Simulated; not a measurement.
# Is this PdPtS₄ structure stable?

The cell was found from a structure generator's guess, not taken from experiment.

These are results of DFT PBE, scalar-relativistic, plane waves, PAW, not measurements. Cutoff 420 eV, Γ-centred 6×6×4 mesh (12-atom cell), Gaussian smearing of 0.02 eV, no spin polarisation.

```cif
data_structure
_symmetry_space_group_name_H-M 'P2_1/c'
_symmetry_Int_Tables_number 14
_cell_length_a 5.4822
_cell_length_b 5.5722
_cell_length_c 9.1684
_cell_angle_alpha 90.000
_cell_angle_beta 90.759
_cell_angle_gamma 90.000
_cell_volume 280.05
loop_
_atom_site_label
_atom_site_type_symbol
_atom_site_symmetry_multiplicity
_atom_site_Wyckoff_symbol
_atom_site_fract_x
_atom_site_fract_y
_atom_site_fract_z
_atom_site_occupancy
Pd1 Pd 2 d 0.50000 0.00000 0.50000 1
Pt1 Pt 2 a 0.00000 0.00000 0.00000 1
S1 S 4 e 0.89361 0.88626 0.43056 1
S2 S 4 e 0.60659 0.11177 0.93124 1
```

The zero of energy is the elements' standard structures at the same level; no fitted shifts are applied.

Problem. These tests were run: energy against the elements; random kick, then relaxation without symmetry; phonons at Γ. What do they show?

Solution.

```
                                         test                      result
                  energy against the elements              −0.309 eV/atom
random kick, then relaxation without symmetry                     returns
                                 phonons at Γ  lowest optical mode 7 cm⁻¹
```

It fails none of these tests. Whether a mixture of other phases lies lower isn't tested here. Phonons away from Γ weren't computed.

Weakly bound directions are ill-defined at this level, which has no dispersion term. These runs have no spin–orbit coupling, which can matter for Pt. The reference form of S is held partly by dispersion forces, which this level lacks. The kick test ran on a coarse mesh. The run for the phonons used a 6×6×4 k mesh.

Wall times, where recorded: PBE single point (2 runs, 12 atoms), 27 s to 1.7 min each; PBE cell relaxation (2 runs, 12 atoms), 2.9 to 6.7 min each; PBE phonon run, 43 min. They ran on 4 threads of Intel Xeon at 2.5 GHz (Skylake/Cascade Lake). Launch command: `dft run input.yaml --threads 4 --pin off --max-ram 8192MiB --backend cpu --events-out ev --progress --plain --runs-dir out`. Each time covers all that its run computed. The hosts were shared, so the times are rough. The program was a development build.
